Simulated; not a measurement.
Theory: DFT PBE, scalar-relativistic, plane waves, PAW. Settings: cutoff 420 eV, Γ-centred meshes spaced at most about 0.3 Å⁻¹, and about 0.25 Å⁻¹ or finer for metals (2π included), Gaussian smearing. No spin polarisation in the final relaxations.

All energies are static (0 K, no zero-point motion).

Two relaxed structures of CaZrN:

A.

```yaml
crystal:
  lattice:
    - [3.60900, 0.00000, 0.00000]
    - [0.00000, 3.60900, 0.00000]
    - [0.00000, 0.00000, 4.34052]
  atoms:
    - { symbol: Ca, position: [0.00000, 0.00000, 0.00000] }
    - { symbol: Zr, position: [0.50000, 0.50000, 0.50000] }
    - { symbol: N, position: [0.50000, 0.50000, 0.00000] }
```

B.

```yaml
crystal:
  lattice:
    - [3.38890, 0.00000, 0.00000]
    - [-1.69445, 2.93487, 0.00000]
    - [0.00000, 0.00000, 11.48016]
  atoms:
    - { symbol: Ca, position: [0.00000, 0.00000, 0.05450] }
    - { symbol: Ca, position: [0.00000, 0.00000, 0.55450] }
    - { symbol: Zr, position: [0.33333, 0.66667, 0.78524] }
    - { symbol: Zr, position: [0.66667, 0.33333, 0.28524] }
    - { symbol: N, position: [0.33333, 0.66667, 0.19716] }
    - { symbol: N, position: [0.66667, 0.33333, 0.69716] }
```

Question: Which is lower in energy, and by how much?

Answer: B is lower, by 132 meV/atom. A has space group P4/mmm (No. 123), 18.8 Å³/atom and no gap on its mesh; B has space group P6_3mc (No. 186), 19.0 Å³/atom and no gap. Counting N atoms around Ca and Zr (those within 1.25 times the shortest such distance or 1.15 times the sum of covalent radii), A has Ca 4, Zr 2 and B has Ca 3, Zr 3. Both come from invented guesses.

With atoms moved at random, P6_3mc came back. Other cells relaxed within their symmetry can be saddle points.

Run times: of two of the runs behind this (PBE cell relaxation; inputs of 3 to 6 atoms), the shorter took 33 s of wall time and the longer 42 s, on one thread of Intel Xeon 6975P-C (Granite Rapids). Launch command: `dft run input.yaml --threads 1 --pin off --max-ram 2560MiB --backend cpu --events-out ev --progress --plain --runs-dir out`. The hosts were shared, so the times are rough. The program was a development build.
